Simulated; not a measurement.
SrPr3Hg: competing structures

Method: DFT PBE, scalar-relativistic, plane waves, PAW, and for the lanthanide a 4f-in-core norm-conserving potential. Settings: cutoff 660 eV, Γ-centred meshes spaced at most about 0.3 Å⁻¹, and about 0.25 Å⁻¹ or finer for metals (2π included), Gaussian smearing. No spin polarisation.

Formation energies are uncorrected and refer to the elements' standard structures at the same level. The references include crystalline Hg.

These are static total energies at zero pressure. The comparison covers the computed candidates alone. Spin–orbit coupling, which can matter for Hg, is left out.

Invented guesses were relaxed alike, and ends that match in structure were merged. ΔE counts from the first row. Coordination counts all near atoms (those within 1.25 times the shortest distance at each site; a plus sign parts nearer from farther groups). The ends were matched against large subsets of the Crystallography Open Database and the Materials Project, so a missing match doesn't prove that a structure is unreported.

```json
{"#": "1", "reached from": "CsPbCl3 type (Pm-3m)", "type and space group": "antiperovskite, Pm-3m (No. 221)", "atoms": "5", "Å³/atom": "43.2", "coordination": "Sr 12+8, Pr 2, Hg 6", "ΔE (meV/atom)": "0", "gap on mesh (eV)": "0.00", "in databases": "no match"}
{"#": "2", "reached from": "random cell", "type and space group": "P6/mmm (No. 191)", "atoms": "5", "Å³/atom": "47.0", "coordination": "Sr 2, Pr 6, Hg 8", "ΔE (meV/atom)": "147", "gap on mesh (eV)": "0.00", "in databases": "no match"}
{"#": "3", "reached from": "Mn3GaN type (Pm-3m)", "type and space group": "antiperovskite, Pm-3m (No. 221)", "atoms": "5", "Å³/atom": "41.5", "coordination": "Sr 6, Pr 2, Hg 12+8", "ΔE (meV/atom)": "835", "gap on mesh (eV)": "0.00", "in databases": "no match"}
```

The lowest: Space group Pm-3m (No. 221), cubic, a = 5.998 Å. Sr is surrounded by 12 Pr at 4.24 Å; Pr is surrounded by 2 Hg at 3.00 Å, 4 Sr at 4.24 Å and 8 Pr at 4.24 Å; around Hg lie 6 Pr at 3.00 Å. Its energy over the elements is +0.12 eV/atom. The separate elements lie lower, so it is unstable against them. An observed structure of this formula, if there is one, may be missing.

```yaml
crystal:
  lattice:
    - [5.99808, 0.00000, 0.00000]
    - [0.00000, 5.99808, 0.00000]
    - [0.00000, 0.00000, 5.99808]
  atoms:
    - { symbol: Sr, position: [0.00000, 0.00000, 0.00000] }
    - { symbol: Pr, position: [0.00000, 0.50000, 0.50000] }
    - { symbol: Pr, position: [0.50000, 0.00000, 0.50000] }
    - { symbol: Pr, position: [0.50000, 0.50000, 0.00000] }
    - { symbol: Hg, position: [0.50000, 0.50000, 0.50000] }
```

The second: Space group P6/mmm (No. 191), hexagonal, a = 6.674 Å, c = 6.098 Å. Around Sr lie 2 Hg at 3.05 Å; around Pr lie 2 Hg at 3.34 Å and 4 Pr at 3.34 Å; Hg has 2 Sr at 3.05 Å and 6 Pr at 3.34 Å. Counting all near atoms, the first has Sr 12+8, Pr 2, Hg 6 and the second has Sr 2, Pr 6, Hg 8. Cells relaxed within their symmetry can be saddle points.

```
Sr Pr Hg
1.0
     6.67397    0.00000    0.00000
    -3.33699    5.77983    0.00000
     0.00000    0.00000    6.09785
Sr Pr Hg
1 3 1
Direct
  0.00000 0.00000 0.50000
  0.50000 0.00000 0.00000
  0.00000 0.50000 0.00000
  0.50000 0.50000 0.00000
  0.00000 0.00000 0.00000
```

Some structure types and database cells were kept out of the candidates from the start, so a known form may be missing.

The lanthanide is trivalent by construction, without f bands, f moments or other valences. The reference runs of the other elements, and any phases without the lanthanide, used 420 eV, which shifts energies against them by under 10 meV/atom. The lanthanide's reference is the lowest of its hcp, dhcp and fcc cells.
